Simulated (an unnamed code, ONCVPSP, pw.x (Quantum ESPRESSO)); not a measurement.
pw.x on bcc Hf: one setting changed

Potential: optimised norm-conserving Vanderbilt (ONCV), ONCVPSP 4.0.1.1 (patched build), PBEsol; core [Kr] 4d10 4f14, reference 5s2 5p6 5d2 6s2; waves: 5s+6s: rc 2.15 bohr, ncon 4, nbas 8, qcut 5 1/bohr, 2 projectors; 5p: rc 1.75 bohr, ncon 4, nbas 7, qcut 9.8 1/bohr, 2 projectors, debl 0.8 Ha; 5d: rc 2.70 bohr, ncon 3, nbas 8, qcut 5 1/bohr, 1 projector; local part: polynomial inside 1.60 bohr (lpopt 5, dvloc0 -1 Ha); core correction: Teter function, fcfact 2, rcfact 1.7. In the p channel the program set the typed energies aside and used -1.308, 0.250 Ha.

The reference run (k-mesh 13³, cutoffs 80/320 Ry, Fermi–Dirac 0.01 Ry, mixing_beta 0.4, conv_thr 1e-9, no spin) gives -0.67 GPa at 21.370 Å³/atom, where all-electron LAPW gives 0.10 GPa. This run, with its own iteration cap, changes conv_thr to 1.0, a wrong or extreme entry chosen on purpose.

```
&control
  calculation='scf', prefix='x', pseudo_dir='./', outdir='./tmp', tstress=.true., disk_io='none'
/
&system
  ibrav=0, nat=1, ntyp=1, ecutwfc=80, ecutrho=320, nbnd=14,
  occupations='smearing', smearing='fd', degauss=0.01
/
&electrons
  conv_thr=1, mixing_beta=0.4, electron_maxstep=70
/
ATOMIC_SPECIES
Hf 1.0 Hf.UPF
CELL_PARAMETERS angstrom
  -1.74816133 1.74816133 1.74816133
  1.74816133 -1.74816133 1.74816133
  1.74816133 1.74816133 -1.74816133
ATOMIC_POSITIONS crystal
Hf 0.0000 0.0000 0.0000
K_POINTS automatic
13 13 13 0 0 0
```

```bash
pw.x < Hf.scf.in > Hf.scf.out
```

How does the run end?

It converges in 1 iterations; the free energy moves by +43.5 meV/atom and the pressure by -31.90 GPa. The result is not a property of the crystal.

```
Message from routine setup:
     using ibrav=0 with symmetry is DISCOURAGED, use correct ibrav instead
     lattice parameter (alat)  =       5.7219  a.u.
     unit-cell volume          =     144.2119 (a.u.)^3
     number of electrons       =        12.00
     number of Kohn-Sham states=           14
     kinetic-energy cutoff     =      80.0000  Ry
     charge density cutoff     =     320.0000  Ry
     scf convergence threshold =      1.0E+00
     Exchange-correlation= PBESOL
     number of k points=    84  Fermi-Dirac smearing, width (Ry)=  0.0100
     iteration #  1     ecut=    80.00 Ry     beta= 0.40
     the Fermi energy is    14.9721 ev
!    total energy              =    -107.02421634 Ry
     estimated scf accuracy    <       0.01393759 Ry
     smearing contrib. (-TS)   =      -0.00832881 Ry
     The total energy is F=E-TS. E is the sum of the following terms:
     one-electron contribution =     -19.55739485 Ry
     hartree contribution      =      13.64257326 Ry
     xc contribution           =     -21.78484100 Ry
     ewald contribution        =     -79.31622494 Ry
     convergence has been achieved in   1 iterations
          total   stress  (Ry/bohr**3)                   (kbar)     P=     -325.63
     Message from routine punch:
     Nothing written, as per user request (disk_io='none')
```

The run took about 5.3 s on one core of a shared host (Intel(R) Xeon(R) 6975P-C, 192 threads, 1512 GiB, load 89).

Quantum ESPRESSO was version 7.5.
